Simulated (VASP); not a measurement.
A run of VASP 6.6.1:

File POSCAR:

```
SrHfO3
1.0
    4.1100000000      0.0000000000      0.0000000000
    0.0000000000      4.1100000000      0.0000000000
    0.0000000000      0.0000000000      4.1100000000
Sr Hf O
1 1 3
Direct
    0.0000000000      0.0000000000      0.0000000000
    0.5000000000      0.5000000000      0.5000000000
    0.5000000000      0.5000000000      0.0000000000
    0.0000000000      0.5000000000      0.5000000000
    0.5000000000      0.0000000000      0.5000000000
```

Contents of INCAR.step1:

```
SYSTEM = SrHfO3
  PREC = Accurate
  ENCUT = 520
  EDIFF = 1E-6
  ISMEAR = 0
  SIGMA = 0.02
  LREAL = .FALSE.
  LASPH = .TRUE.
  NELM = 60
  ALGO = Fast
  ISIF = 2
  LWAVE = .FALSE.
  LCHARG = .TRUE.
  LMAXMIX = 4
  GGA = PS
  KPAR = 2
```

Contents of KPOINTS.step1:

```
regular mesh
0
G
  8 8 8
  0 0 0
```

Contents of INCAR.step2:

```
SYSTEM = SrHfO3
  PREC = Accurate
  ENCUT = 520
  EDIFF = 1E-6
  ISMEAR = 0
  SIGMA = 0.05
  LREAL = .FALSE.
  LASPH = .TRUE.
  NELM = 60
  ALGO = Fast
  ISIF = 2
  LWAVE = .FALSE.
  LCHARG = .FALSE.
  LMAXMIX = 4
  GGA = PS
  ICHARG = 11
  KPAR = 2
```

Contents of KPOINTS.step2:

```
path GXMGRX,MR
20
line-mode
reciprocal
 0.0000000000  0.0000000000  0.0000000000  G
 0.0000000000  0.5000000000  0.0000000000  X

 0.0000000000  0.5000000000  0.0000000000  X
 0.5000000000  0.5000000000  0.0000000000  M

 0.5000000000  0.5000000000  0.0000000000  M
 0.0000000000  0.0000000000  0.0000000000  G

 0.0000000000  0.0000000000  0.0000000000  G
 0.5000000000  0.5000000000  0.5000000000  R

 0.5000000000  0.5000000000  0.5000000000  R
 0.0000000000  0.5000000000  0.0000000000  X

 0.5000000000  0.5000000000  0.0000000000  M
 0.5000000000  0.5000000000  0.5000000000  R
```

Potentials or basis: VASP PAW PBE potentials, release 64 (Sr_sv, Hf_pv, O).

The run is started by

```console
$ cat potpaw_PBE.64/Sr_sv/POTCAR potpaw_PBE.64/Hf_pv/POTCAR potpaw_PBE.64/O/POTCAR > POTCAR
$ cp INCAR.step1 INCAR
$ cp KPOINTS.step1 KPOINTS
$ mpirun -np 2 vasp_std > vasp.out
$ cp INCAR.step2 INCAR
$ cp KPOINTS.step2 KPOINTS
$ mpirun -np 2 vasp_std > vasp.out
```

Hardware: 2 MPI ranks on Intel(R) Xeon(R) 6975P-C (Granite Rapids), on a shared host.

Problem. Estimate the wall time of this run.

Solution. Wall time 73 s on 2 MPI ranks on Intel(R) Xeon(R) 6975P-C (Granite Rapids), on a shared host, peak memory 0.31 GiB a rank. Counts: scf iterations 10, k points 120.
